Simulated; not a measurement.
# RaBr2 (MoSi2 type): other levels of theory at one geometry

Aim: keep the cell of RaBr2 (MoSi2 type) fixed and change the level of theory, to see how the gap and the pressure move. The start comes from a prototype table, not from a measured structure.

Program: an electronic-structure code. Level of theory: DFT at several levels, plane waves, PAW. These are calculated values, not measurements.

3 further runs of the same task are left out: 3 that didn't finish.

## (1) The structure to begin with

It takes space group I4/mmm (No. 139, tetragonal). The conventional cell has a = 4.444 Å, b = 4.444 Å, c = 10.673 Å, α = 90.00°, β = 90.00°, γ = 90.00°. Ra (site symmetry 4/mmm) has 10 Br at 3.56 to 3.66 Å as nearest neighbours. Br (site symmetry 4mm) has 5 Br at 3.36 to 3.71 Å and 5 Ra at 3.56 to 3.66 Å as nearest neighbours.

Structure file:

```cif
data_structure
_symmetry_space_group_name_H-M 'I4/mmm'
_symmetry_Int_Tables_number 139
_cell_length_a 4.4438
_cell_length_b 4.4438
_cell_length_c 10.6735
_cell_angle_alpha 90.000
_cell_angle_beta 90.000
_cell_angle_gamma 90.000
_cell_volume 210.77
loop_
_atom_site_label
_atom_site_type_symbol
_atom_site_symmetry_multiplicity
_atom_site_Wyckoff_symbol
_atom_site_fract_x
_atom_site_fract_y
_atom_site_fract_z
_atom_site_occupancy
Ra1 Ra 2 a 0.00000 0.00000 0.00000 1
Br1 Br 4 e 0.00000 0.00000 0.34259 1
```

This cell comes from an earlier session at PBE: 35.128 Å³/atom at 0.01 GPa, on a 8×8×8 mesh, gap on the mesh 2.83 eV.

Levels to run: PBE+SOC; r²SCAN; PBEsol; LDA. Hardware: 2 threads of Intel Xeon Platinum 8259CL at 2.50GHz (Skylake/Cascade Lake), shared host.

## (2) PBE+SOC

input.yaml reads:

```yaml
crystal:
  lattice:
    - [-2.2218790752, 2.2218790752, 5.3367475727]
    - [2.2218790752, -2.2218790752, 5.3367475727]
    - [2.2218790752, 2.2218790752, -5.3367475727]
  atoms:
    - { symbol: Ra, position: [0.0, 0.0, 0.0] }
    - { symbol: Br, position: [0.3425894812, 0.3425894812, 0.0] }
    - { symbol: Br, position: [0.6574105188, 0.6574105188, 0.0] }
basis:
  ecutwfc: 600
  ecutrho_ratio: 5
kpoints:
  mp_grid: { grid: [8, 8, 8] }
hamiltonian:
  xc: pbe
scf:
  occupations: { method: gaussian, width: 0.05 }
output:
  forces: true
  stress: true
  eigenvalues: true
  populations: true
  dos: { projected: true, de: 0.02 }
  write_density: true
  write_potential: true
  elf: true
  volumetric_format: npy
magnetization:
  noncollinear: true
  spin_orbit: true
```

Run with:

```bash
> dft run input.yaml --threads 2 --pin off --max-ram 3072MiB --backend cpu --events-out ev --progress --plain --runs-dir out
```

Standard output:

```text
Warning: RAYON_NUM_THREADS=2 ignored (pool sized by the plan → 2); use --threads N
Engine: dft, x86_64-unknown-linux-gnu
Pseudopotentials: kind: paw_fr
Pseudopotential: Ra, paw, valence charge 20, recommended cutoff 540 eV (normal), Ra.paw
Pseudopotential: Br, paw_fr, valence charge 7, recommended cutoff 420 eV (normal), Br.paw#standard-fr
Functional definition: PBE
  parameter kappa = 0.804
  parameter beta = 0.06672455060314922
  exchange = pbe_x(kappa = kappa, mu = beta*pi^2/3)
  correlation = pbe_c(beta = beta)
non-collinear run that drives no moment, with spin-orbit: no starting moment large enough to seed its density (crystal.atoms[].spin), no starting occupations that ask for one, no magnetisation constraint and no magnetic field, so the semilocal B_xc is pinned to zero
Crystal: 3 atoms, lattice volume = 105.385 Å³
Basis set: ecut = 600 eV, 3493 PW (Γ), exchange–correlation on 120×120×120 points (8 copies of the dense FFT grid, shifted against one another)
Bands: 42, of which v1, the nominal top of the filled ones, is band 34 counted from 1 (33 counted from 0)
Symmetry: 16 space group operations + 16 with time reversal
Magnetic group: BNS 139.532 (UNI 1192), of the structure as read, at distance tolerance 4.7e-5 Å
k-points: 59 of 512
Projection manifold: j_resolved (fully-relativistic pseudo-atomic orbitals)
Non-local potential: Ra, projectors of the file, resolved by j, some branches' replaced by their own, l = 0: 3, l = 1: 6, l = 2: 6, l = 3: 6
Non-local potential: Br, projectors of the file, l = 0: 2, l = 1: 4, l = 2: 4
PAW form: soft (Blöchl's): semilocal exchange-correlation on the pseudo side does not see the compensation charge
PAW one-centre angular grid: Ra, 590 points (default); XC on 96 Gauss nodes
PAW one-centre angular grid: Br, 110 points (default); XC on 64 Gauss nodes
Initial density: superposition of atomic densities (chi_scale 0.1, normalization cell, long waves kept (reshape's long-wave potential 0.00 eV rms))
Initial wavefunctions: pseudopotential atomic-orbital guess
Functional: x = pbe(κ = 0.804, μ = 0.2195149727645171), c = pbe(β = 0.06672455060314922)
SCF iter   1: F=—  HF=-20938.273772 eV  |F-HF|=—  |Δ(HF+E_count)|=         —  Δρ=4.49e-2  dr2=6.08e0  dr2_m=0.00e0 (ungated)  ethr=3.10e-3  |M|=0.00e0 ∫|m|=0.00e0 μB  |m|>n=0.0e0 m-floor=0.0e0 τ_xc=0.0e0  β_m=0.30  ⟨swp⟩=12.7  Hψ=7873  notcnv=0
preconditioner: auto → none  [insulator: Δε(μ)=0.713 eV  Ē_g=9.608 eV  σ=0.050 eV  W_gap=1.00  n_scr=14 (ndim 8)  ℏωp=16.2 eV  f_vac=0.000  D(μ)=0.00/eV (n_scr^D=0)  ε∞_Penn≈3.8]
SCF iter   2: F=—  HF=-20936.238855 eV  |F-HF|=—  |Δ(HF+E_count)|=    2.03e0  Δρ=1.50e-2  dr2=4.94e-1  dr2_m=0.00e0 (ungated)  ethr=3.10e-3  |M|=0.00e0 ∫|m|=0.00e0 μB  |m|>n=0.0e0 m-floor=0.0e0 τ_xc=0.0e0  β_m=0.35  ⟨swp⟩=4.0  Hψ=2569  notcnv=0  defer=196
SCF iter   3: F=—  HF=-20936.057117 eV  |F-HF|=—  |Δ(HF+E_count)|=   1.82e-1  Δρ=7.28e-3  dr2=6.38e-2  dr2_m=0.00e0 (ungated)  ethr=1.45e-3  |M|=0.00e0 ∫|m|=0.00e0 μB  |m|>n=0.0e0 m-floor=0.0e0 τ_xc=0.0e0  β_m=0.50  ⟨swp⟩=3.5  Hψ=2158  notcnv=0  defer=196
SCF iter   4: F=—  HF=-20936.050968 eV  |F-HF|=—  |Δ(HF+E_count)|=   6.15e-3  Δρ=1.95e-3  dr2=2.82e-3  dr2_m=0.00e0 (ungated)  ethr=1.88e-4  |M|=0.00e0 ∫|m|=0.00e0 μB  |m|>n=0.0e0 m-floor=0.0e0 τ_xc=0.0e0  β_m=0.60  ⟨swp⟩=3.4  Hψ=2164  notcnv=0  defer=196
SCF iter   5: F=—  HF=-20936.053000 eV  |F-HF|=—  |Δ(HF+E_count)|=   2.03e-3  Δρ=4.14e-4  dr2=1.60e-4  dr2_m=0.00e0 (ungated)  ethr=8.29e-6  |M|=0.00e0 ∫|m|=0.00e0 μB  |m|>n=0.0e0 m-floor=0.0e0 τ_xc=0.0e0  β_m=0.65  ⟨swp⟩=3.0  Hψ=2392  notcnv=0  defer=196
SCF iter   6: F=—  HF=-20936.053163 eV  |F-HF|=—  |Δ(HF+E_count)|=   1.63e-4  Δρ=9.32e-5  dr2=1.20e-5  dr2_m=0.00e0 (ungated)  ethr=4.69e-7  |M|=0.00e0 ∫|m|=0.00e0 μB  |m|>n=0.0e0 m-floor=0.0e0 τ_xc=0.0e0  β_m=0.62  ⟨swp⟩=2.0  Hψ=1791  notcnv=0  defer=196
SCF iter   7: F=—  HF=-20936.053118 eV  |F-HF|=—  |Δ(HF+E_count)|=   4.49e-5  Δρ=2.04e-5  dr2=2.26e-7  dr2_m=0.00e0 (ungated)  ethr=3.53e-8  |M|=0.00e0 ∫|m|=0.00e0 μB  |m|>n=0.0e0 m-floor=0.0e0 τ_xc=0.0e0  β_m=0.71  ⟨swp⟩=2.0  Hψ=1739  notcnv=0  defer=196
SCF iter   8: F=-20936.053119 eV  HF=-20936.053119 eV  |F-HF|=4.51e-9  |Δ(HF+E_count)|=   2.88e-7  Δρ=4.74e-6  dr2=1.48e-8  dr2_m=0.00e0 (ungated)  ethr=2.94e-10  |M|=0.00e0 ∫|m|=0.00e0 μB  |m|>n=0.0e0 m-floor=0.0e0 τ_xc=0.0e0  ⟨swp⟩=21.3  Hψ=12753  notcnv=0
SCF 1 converged in 8 iterations: F = -20936.053119 eV  dr2 = 1.48e-8
SCF converged after 8 iterations
Magnetization: |M| = 0.0000 μB,  M = (+0.0000, +0.0000, +0.0000) μB
Absolute magnetization: 0.0000 μB (∫|m|)
  site 0: m = (+0.0000, +0.0000, +0.0000) μB, |m| = 0.0000 μB  (R = 1.47 Å)
  site 1: m = (+0.0000, +0.0000, +0.0000) μB, |m| = 0.0000 μB  (R = 1.39 Å)
  site 2: m = (+0.0000, +0.0000, +0.0000) μB, |m| = 0.0000 μB  (R = 1.39 Å)
Free energy (F): -20936.053119 eV
Harris-Foulkes:  -20936.053119 eV  (|F-HF|=4.51e-9)
Internal energy: -20936.053119 eV  (E = F + TS)
E sigma→0 (E₀):  -20936.053119 eV
Fermi energy:    7.319221 eV
--- Per-component energies (eV) ---
  E_band       = -614.835700
  E_kinetic    = 592.954837
  E_local      = -3627.150182  (includes V_loc(G=0)·N_el)
  E_nonlocal   = 630.096628
  E_hartree    = 1320.997215
  E_xc         = -1129.380431
  E_vxc        = -404.124694  (∫ρ·V_xc dr)
  E_paw        = -15924.161125  (= ΣΔE_a)
  E_vpaw       = -448.602022  (= ΣTr[D̂ρ^β])
  E_aug_tail   = 0.000222  (compensation charges beyond the density's cutoff)
  E_ewald      = -2799.410282
  E_smearing   = -0.000000  (= −TS)
  E_closure    = -0.000000  (closes the sum)
  Σ components = -20936.053119   (vs F -20936.053119, Δ=0.00e0)
--- Forces (eV/Å), atoms counted from 1 ---
  atom   1  Ra     0.00000000     0.00000000     0.00000000
  atom   2  Br    -0.00000000     0.00000000     0.00050530
  atom   3  Br    -0.00000000    -0.00000000    -0.00050530
  max |Σ_I F_I| component: 5.20e-18 eV/Å
--- Stress (GPa, compression-positive) ---
       -0.043721       0.000000       0.000000
        0.000000      -0.043721       0.000000
        0.000000       0.000000      -0.033675
  P = ⅓ Tr σ = -0.0404 GPa (-0.404 kbar)
--- Band table (eV; the first three rows and the last of 59) ---
  k-point 0: bands = ["-59.8081", "-59.8081", "-59.7941", "-59.7941", "-54.2650", "-54.2650", "-54.2514", "-54.2514", "-54.2460", "-54.2460", "-22.4869", "-22.4869", "-8.4603", "-8.4603", "-7.7244", "-7.7244", "-6.9716", "-6.9716", "-2.8548", "-2.8548", "-2.7916", "-2.7916", "2.9373", "2.9373", "4.1241", "4.1241", "4.3919", "4.3919", "4.8506", "4.8506", "5.4045", "5.4045", "5.9542", "5.9542", "8.9709", "8.9709", "9.1739", "9.1739", "12.0281", "12.0281", "12.3642", "12.3642"]
  k-point 1: bands = ["-59.8081", "-59.8081", "-59.7941", "-59.7941", "-54.2650", "-54.2650", "-54.2514", "-54.2514", "-54.2460", "-54.2460", "-22.4824", "-22.4824", "-8.5023", "-8.5023", "-7.6612", "-7.6612", "-6.9959", "-6.9959", "-2.8912", "-2.8912", "-2.8252", "-2.8252", "3.0747", "3.0747", "4.0423", "4.0423", "4.4218", "4.4218", "4.5591", "4.5591", "5.1423", "5.1423", "5.8946", "5.8946", "9.4645", "9.4645", "9.9312", "9.9312", "12.1351", "12.1351", "12.3370", "12.3370"]
  k-point 2: bands = ["-59.8081", "-59.8081", "-59.7941", "-59.7941", "-54.2649", "-54.2649", "-54.2514", "-54.2514", "-54.2459", "-54.2459", "-22.4717", "-22.4717", "-8.5585", "-8.5585", "-7.5453", "-7.5453", "-7.0526", "-7.0526", "-3.0055", "-3.0055", "-2.9043", "-2.9043", "3.0638", "3.0638", "3.6939", "3.6939", "4.1640", "4.1640", "4.6516", "4.6516", "5.0749", "5.0749", "5.8704", "5.8704", "10.7160", "10.7160", "10.7995", "10.7995", "11.2763", "11.2763", "11.5101", "11.5101"]
  k-point 58: bands = ["-59.8081", "-59.8081", "-59.7941", "-59.7941", "-54.2650", "-54.2650", "-54.2514", "-54.2514", "-54.2460", "-54.2460", "-22.4860", "-22.4860", "-8.5560", "-8.5560", "-7.3999", "-7.3999", "-7.2947", "-7.2947", "-2.8131", "-2.8131", "-2.6845", "-2.6845", "3.5423", "3.5423", "4.0537", "4.0537", "4.5207", "4.5207", "4.9417", "4.9417", "5.1863", "5.1863", "5.5111", "5.5111", "8.6843", "8.6843", "10.4117", "10.4117", "11.0422", "11.0422", "12.5435", "12.5435"]
--- Löwdin populations: 3 sites ---
  site symbol       q [e]
     0     Ra     18.3975
     1     Br      7.6793
     2     Br      7.6793
  spilling = 0.007173 (of n_electrons = 34.000000)
```

Run time: 92 s. Hardware: 2 threads of Intel Xeon Platinum 8259CL at 2.50GHz (Skylake/Cascade Lake), shared host; peak memory 1.8 GiB.

Result: volume 35.128 Å³/atom, pressure -0.04 GPa, mesh gap 2.73 eV.

The density of states, summed over windows 1 eV wide (valence-band top at zero):

| from | to | total | Br 4p | Ra 7s |
| --- | --- | --- | --- | --- |
| -7 | -6 | 0.00 | 0.00 | 0.00 |
| -6 | -5 | 0.00 | 0.00 | 0.00 |
| -5 | -4 | 0.00 | 0.00 | 0.00 |
| -4 | -3 | 0.00 | 0.00 | 0.00 |
| -3 | -2 | 3.81 | 3.50 | 0.17 |
| -2 | -1 | 5.05 | 4.80 | 0.06 |
| -1 | 0 | 3.15 | 3.04 | 0.01 |
| 0 | 1 | 0.00 | 0.00 | 0.00 |
| 1 | 2 | 0.00 | 0.00 | 0.00 |
| 2 | 3 | 0.03 | 0.00 | 0.00 |
| 3 | 4 | 0.62 | 0.02 | 0.05 |
| 4 | 5 | 1.84 | 0.11 | 0.36 |

The projection uses the shells of the potentials' files: it has no valence p orbitals on Ra, nor d on Ra, so such weight is missing from the shares.

Axes a, b and c in the maps are those of this run's conventional cell (a, b, c = 4.444, 4.444, 10.673 Å).

Density in a lattice plane of the grid's cell (edges 4.44 and 10.67 Å, at 0.000 of the third edge), which holds Ra and Br.

Values in e/Å³, 12 rows by 6 columns:
```
 1.23  0.53  0.06  0.02  0.06  0.53
 0.05  0.05  0.02  0.02  0.02  0.04
 0.66  0.29  0.05  0.02  0.04  0.29
 0.10  1.03  0.12  0.02  0.12  1.03
 0.96  0.49  0.08  0.02  0.08  0.49
 0.11  0.07  0.03  0.02  0.03  0.07
 0.96  0.49  0.08  0.02  0.08  0.49
 0.10  1.03  0.12  0.02  0.12  1.03
 0.66  0.29  0.04  0.02  0.05  0.29
 0.05  0.04  0.02  0.02  0.02  0.05
 1.23  0.53  0.06  0.02  0.06  0.53
41.53  2.74  0.16  0.02  0.16  2.74
```
Columns run along the first of these edges and rows up along the second, over one cell in 6 and 12 even steps from the bottom left corner. Atoms in the plane (fractional): Ra at (0.00, 0.00), Br at (0.00, 0.34), Br at (0.00, 0.66).

ELF in the same plane.

Values, 12 rows by 6 columns:
```
0.70 0.69 0.08 0.02 0.08 0.69
0.06 0.04 0.02 0.02 0.02 0.03
0.89 0.78 0.14 0.01 0.14 0.78
0.02 0.81 0.59 0.02 0.59 0.81
0.81 0.84 0.42 0.02 0.42 0.84
0.07 0.07 0.03 0.01 0.03 0.07
0.81 0.84 0.42 0.02 0.42 0.84
0.02 0.81 0.59 0.02 0.59 0.81
0.89 0.78 0.14 0.01 0.14 0.78
0.06 0.03 0.02 0.02 0.02 0.04
0.70 0.69 0.08 0.02 0.08 0.69
0.01 0.60 0.40 0.01 0.40 0.60
```
Columns run along the first of these edges and rows up along the second, over one cell in 6 and 12 even steps from the bottom left corner. Atoms in the plane (fractional): Ra at (0.00, 0.00), Br at (0.00, 0.34), Br at (0.00, 0.66).

Both are smooth fields of the valence electrons: close to the nuclei they are not physical.

Outside the cores ELF peaks at 0.91 in the shell around Br, 0.9 Å from Br.

## (3) r²SCAN

Edit input.yaml of step 2 so:

```diff
@@ -15,3 +15,3 @@
 hamiltonian:
-  xc: pbe
+  xc: r2scan
 scf:
@@ -23,3 +23,2 @@
   populations: true
-  dos: { projected: true, de: 0.02 }
   write_density: true
@@ -28,4 +27 @@
   volumetric_format: npy
-magnetization:
-  noncollinear: true
-  spin_orbit: true
```

Run with:

```bash
> dft run input.yaml --threads 2 --pin off --max-ram 3072MiB --backend cpu --events-out ev --progress --plain --runs-dir out
```

Standard output:

```text
Warning: RAYON_NUM_THREADS=2 ignored (pool sized by the plan → 2); use --threads N
[... 1 set-up line as earlier in the session ...]
Pseudopotentials: kind: paw
[... 1 set-up line as earlier in the session ...]
Pseudopotential: Br, paw, valence charge 7, recommended cutoff 500 eV (meta_gga), Br.paw
Functional definition: r2SCAN
  parameter k0 = 0.174
  parameter k1 = 0.065
  parameter a1 = 4.9479
  exchange = r2scan_x(k0 = k0, k1 = k1, a1 = a1)
  correlation = r2scan_c
Crystal: 3 atoms, lattice volume = 105.385 Å³
Basis set: ecut = 600 eV, 3493 PW (Γ), exchange–correlation on 240×240×240 points (64 copies of the dense FFT grid, shifted against one another)
Bands: 21, of which v1, the nominal top of the filled ones, is band 17 counted from 1 (16 counted from 0)
Symmetry: 16 space group operations
Space group: I4/mmm (ITA 139), of the structure as read, at distance tolerance 4.7e-5 Å
k-points: 59 of 512
Non-local potential: Ra, projectors of the file, l = 0: 3, l = 1: 3, l = 2: 3, l = 3: 3
Non-local potential: Br, projectors of the file, l = 0: 2, l = 1: 2, l = 2: 2
[... 1 set-up line as earlier in the session ...]
PAW frozen core: Ra, regenerated for the run's functional (the file was generated under x = pbe(κ = 0.804, μ = 0.2195149727645171), c = pbe(β = 0.06672455060314922))
PAW frozen core: Br, regenerated for the run's functional (the file was generated under x = pbe(κ = 0.804, μ = 0.2195149727645171), c = pbe(β = 0.06672455060314922))
PAW one-centre angular grid: Ra, 590 points (default); XC on its mesh's 661 points in the sphere
PAW one-centre angular grid: Br, 302 points (default); XC on 160 Gauss nodes
[... 2 set-up lines as earlier in the session ...]
Functional: x = r2scan, c = r2scan; τ floored in thin density (d = 2e-4 eV/Å³)
SCF iter   1: F=—  HF=-20961.944459 eV  |F-HF|=—  |Δ(HF+E_count)|=         —  Δρ=4.15e-2  dr2=4.74e0  dr2_τ=2.31e-2  ethr=3.10e-3  ⟨swp⟩=9.8  Hψ=8352  notcnv=0
preconditioner: auto → none  [insulator: Δε(μ)=1.347 eV  Ē_g=11.398 eV  σ=0.050 eV  W_gap=1.00  n_scr=14 (ndim 8)  ℏωp=17.0 eV  f_vac=0.000  D(μ)=0.00/eV (n_scr^D=0)  ε∞_Penn≈3.2]
SCF iter   2: F=—  HF=-20960.248332 eV  |F-HF|=—  |Δ(HF+E_count)|=    1.70e0  Δρ=1.40e-2  dr2=3.37e-1  dr2_τ=4.43e-2  ethr=3.10e-3  ⟨swp⟩=5.1  Hψ=3661  notcnv=0
SCF iter   3: F=—  HF=-20960.164153 eV  |F-HF|=—  |Δ(HF+E_count)|=   8.42e-2  Δρ=5.58e-3  dr2=2.77e-2  dr2_τ=9.22e-4  ethr=9.92e-4  ⟨swp⟩=3.6  Hψ=2157  notcnv=0  defer=1
SCF iter   4: F=—  HF=-20960.168826 eV  |F-HF|=—  |Δ(HF+E_count)|=   4.67e-3  Δρ=1.48e-3  dr2=1.49e-3  dr2_τ=1.17e-4  ethr=8.16e-5  ⟨swp⟩=2.2  Hψ=2130  notcnv=0
SCF iter   5: F=—  HF=-20960.169560 eV  |F-HF|=—  |Δ(HF+E_count)|=   7.34e-4  Δρ=3.91e-4  dr2=1.05e-4  dr2_τ=1.12e-5  ethr=4.38e-6  ⟨swp⟩=2.0  Hψ=1941  notcnv=0
SCF iter   6: F=—  HF=-20960.169610 eV  |F-HF|=—  |Δ(HF+E_count)|=   5.05e-5  Δρ=9.90e-5  dr2=4.81e-6  dr2_τ=5.18e-7  ethr=3.08e-7  ⟨swp⟩=2.0  Hψ=1763  notcnv=0
SCF iter   7: F=—  HF=-20960.169559 eV  |F-HF|=—  |Δ(HF+E_count)|=   5.10e-5  Δρ=6.78e-6  dr2=3.68e-8  dr2_τ=5.95e-9  ethr=2.94e-10  ⟨swp⟩=12.9  Hψ=12914  notcnv=0
SCF iter   8: F=-20960.169560 eV  HF=-20960.169560 eV  |F-HF|=2.26e-10  |Δ(HF+E_count)|=   2.21e-8  Δρ=1.08e-6  dr2=9.66e-10  dr2_τ=1.69e-10  ethr=1.08e-10  ⟨swp⟩=7.0  Hψ=8447  notcnv=0
SCF 1 converged in 8 iterations: F = -20960.169560 eV  dr2 = 9.66e-10
SCF converged after 8 iterations
Free energy (F): -20960.169560 eV
Harris-Foulkes:  -20960.169560 eV  (|F-HF|=2.26e-10)
Internal energy: -20960.169560 eV  (E = F + TS)
E sigma→0 (E₀):  -20960.169560 eV
Fermi energy:    7.175725 eV
--- Per-component energies (eV) ---
  E_band       = -642.515103
  E_kinetic    = 592.669279
  E_local      = -3607.758884  (includes V_loc(G=0)·N_el)
  E_nonlocal   = 622.238441
  E_hartree    = 1311.704421
  E_xc         = -1089.339433
  E_vxc        = -449.786386  (∫ρ·V_xc dr)
  E_paw        = -15990.332890  (= ΣΔE_a)
  E_vpaw       = -448.450731  (= ΣTr[D̂ρ^β])
  E_aug_tail   = 0.000225  (compensation charges beyond the density's cutoff)
  E_vtau       = 25.165125  (kinetic-family band-sum trace: ∫τ·v_τ [+ j·A + Jᵃ·Aᵃ] dr)
  E_ewald      = -2799.410282
  E_core_change = 0.059563  (= ΣΔE_core)
  E_smearing   = -0.000000  (= −TS)
  E_closure    = -0.000000  (closes the sum)
  Σ components = -20960.169560   (vs F -20960.169560, Δ=0.00e0)
--- Forces (eV/Å), atoms counted from 1 ---
  atom   1  Ra    -0.00000000     0.00000000    -0.00000000
  atom   2  Br     0.00000000    -0.00000000    -0.02452761
  atom   3  Br     0.00000000    -0.00000000     0.02452761
  max |Σ_I F_I| component: 1.04e-17 eV/Å
--- Stress (GPa, compression-positive) ---
       -0.451298       0.000000      -0.000000
        0.000000      -0.451298      -0.000000
        0.000000       0.000000      -0.437861
  P = ⅓ Tr σ = -0.4468 GPa (-4.468 kbar)
--- Band table (eV; the first three rows and the last of 59) ---
  k-point 0: bands = ["-58.2455", "-58.2382", "-58.2240", "-58.2240", "-58.2198", "-23.6767", "-8.4812", "-7.7300", "-4.8835", "-4.8707", "-4.8707", "2.6476", "3.9277", "3.9277", "4.8683", "4.8683", "5.5515", "9.0980", "9.6253", "12.2310", "12.6967"]
  k-point 1: bands = ["-58.2454", "-58.2382", "-58.2240", "-58.2240", "-58.2198", "-23.6720", "-8.4704", "-7.7386", "-4.9297", "-4.9073", "-4.8549", "2.7785", "3.7553", "4.1148", "4.3007", "4.8136", "5.5279", "9.6059", "10.3695", "12.4956", "12.5803"]
  k-point 2: bands = ["-58.2454", "-58.2382", "-58.2240", "-58.2240", "-58.2198", "-23.6610", "-8.4023", "-7.7766", "-5.0683", "-4.9165", "-4.9119", "2.7684", "3.3859", "3.8669", "4.3668", "4.7381", "5.5288", "10.9320", "11.2349", "11.6116", "11.7518"]
  k-point 58: bands = ["-58.2455", "-58.2382", "-58.2240", "-58.2240", "-58.2199", "-23.6757", "-8.3548", "-8.0300", "-4.8832", "-4.8832", "-4.6289", "3.3074", "3.9696", "3.9696", "4.6114", "5.0326", "5.0326", "8.7999", "10.6781", "11.4239", "12.9160"]
--- Löwdin populations: 3 sites ---
  site symbol       q [e]
     0     Ra     18.3732
     1     Br      7.7055
     2     Br      7.7055
  spilling = 0.006349 (of n_electrons = 34.000000)
```

Run time: 27 s. Hardware: 2 threads of Intel Xeon Platinum 8259CL at 2.50GHz (Skylake/Cascade Lake), shared host; peak memory 1.7 GiB.

This gives: volume 35.128 Å³/atom, pressure -0.45 GPa, gap on the mesh 3.25 eV.

Axes a, b and c in the maps are those of this run's conventional cell (a, b, c = 4.444, 4.444, 10.673 Å).

Density in a lattice plane of the grid's cell (edges 4.44 and 10.67 Å, at 0.000 of the third edge), which holds Ra and Br.

Values in e/Å³, 12 rows by 6 columns:
```
 1.23  0.54  0.06  0.02  0.06  0.54
 0.05  0.04  0.02  0.02  0.02  0.04
 0.66  0.29  0.05  0.01  0.04  0.29
 0.10  1.03  0.12  0.02  0.13  1.03
 0.96  0.49  0.08  0.02  0.08  0.49
 0.11  0.07  0.03  0.02  0.03  0.07
 0.96  0.49  0.08  0.02  0.08  0.49
 0.10  1.03  0.13  0.02  0.12  1.03
 0.66  0.29  0.04  0.01  0.05  0.29
 0.05  0.04  0.02  0.02  0.02  0.04
 1.23  0.54  0.06  0.02  0.06  0.54
41.78  2.71  0.16  0.02  0.16  2.71
```
Columns run along the first of these edges and rows up along the second, over one cell in 6 and 12 even steps from the bottom left corner. Atoms in the plane (fractional): Ra at (0.00, 0.00), Br at (0.00, 0.34), Br at (0.00, 0.66).

ELF in the same plane.

Ten even steps from ' ' (0.01) to '@' (0.89):
```
--**%%++      ++%%**
%%##++          ++##
..                  
++==..          ..==
@@@@##--      --##@@
--##@@##..  ..##@@##
  ::@@%%::  ::%%@@::
**@@@@##..  ..##@@@@
####**--      --**##
                    
####**--      --**##
**@@@@##..  ..##@@@@
  ::@@%%::  ::%%@@::
--##@@##..  ..##@@##
@@@@##--      --##@@
++==..          ..==
..                  
%%##++          ++##
--**%%++      ++%%**
  ..##**      **##..
```
Columns run along the first of these edges and rows up along the second, over one cell in 10 and 20 even steps from the bottom left corner. Atoms in the plane (fractional): Ra at (0.00, 0.00), Br at (0.00, 0.34), Br at (0.00, 0.66).

Both are smooth fields of the valence electrons: close to the nuclei they are not physical.

The highest ELF values outside the cores: 0.91 in the shell around Br, 0.9 Å from Br.

(Part 1 of 2 ends here.)
